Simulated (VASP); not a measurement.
Set up this calculation in VASP 6.6.1, as the native input.

- Task: relaxation of cell and atoms
- Functional: PBE
- Dispersion: D3(BJ)
- Potentials or basis: VASP PAW PBE potentials, release 64 (Ca_sv, F)
- Cutoff: 600 eV
- k mesh: 6 × 6 × 6
- Occupations: gaussian, width 0.02 eV
- Spin: no spin polarisation
- Dipole correction: no
- Further INCAR settings: ALGO = Fast; EDIFF = 1e-07; IBRION = 2; EDIFFG = -0.01; NSW = 100; ISIF = 3

The structure of CaF2 lies in POSCAR:

```
CaF2
1.0
    3.5833053043      0.0000000000      0.0000000000
   -1.7916526521      3.1032334230      0.0000000000
    0.0000000000      0.0000000000      4.2793765857
Ca F
1 2
Direct
    0.0000000000      0.0000000000      0.0000000000
    0.3333333333      0.6666666667      0.7753219393
    0.6666666667      0.3333333333      0.2246780607
```

The cell was built by a generator and needn't be a form met in nature.

One way to write it, as run:

INCAR

```
ALGO = Fast ; EDIFF = 1E-7
EDIFFG = -0.01 ; ENCUT = 600
GGA = PE ; IBRION = 2
ISIF = 3 ; ISMEAR = 0
IVDW = 12 ; LASPH = True
LCHARG = False ; LREAL = False
LWAVE = False ; NELM = 100
NSW = 100 ; PREC = Accurate
SIGMA = 0.02
```

KPOINTS

```
k-points
0
Gamma
  6 6 6
```

Potentials or basis: VASP PAW PBE potentials, release 64 (Ca_sv, F).

Launch:

```sh
$ cat potpaw_PBE.64/Ca_sv/POTCAR potpaw_PBE.64/F/POTCAR > POTCAR
$ mpirun -np 1 vasp_std > vasp.out
```

It gave:

```
Relaxed volume                         : 15.89 Å³/atom
Relaxed cell                           : a = 3.592 Å, b = 3.592 Å, c = 4.267 Å, α = 90.00°, β = 90.00°, γ = 120.00°
Space group after relaxing (to 0.05 Å) : P-3m1 (No. 164)
Energy gained by relaxing              : 0.2 meV/atom
Ionic steps                            : 5
Pressure after relaxing                : 0.0 GPa
Largest force after relaxing           : 0.010 eV/Å
Band gap on the k mesh                 : 6.54 eV, direct
Dispersion energy per atom             : -0.133 eV
```

Run time: 65 s on 1 thread of AMD EPYC 9R45 96-Core Processor (Zen 5), with other jobs on the host, peak memory 0.18 GiB.
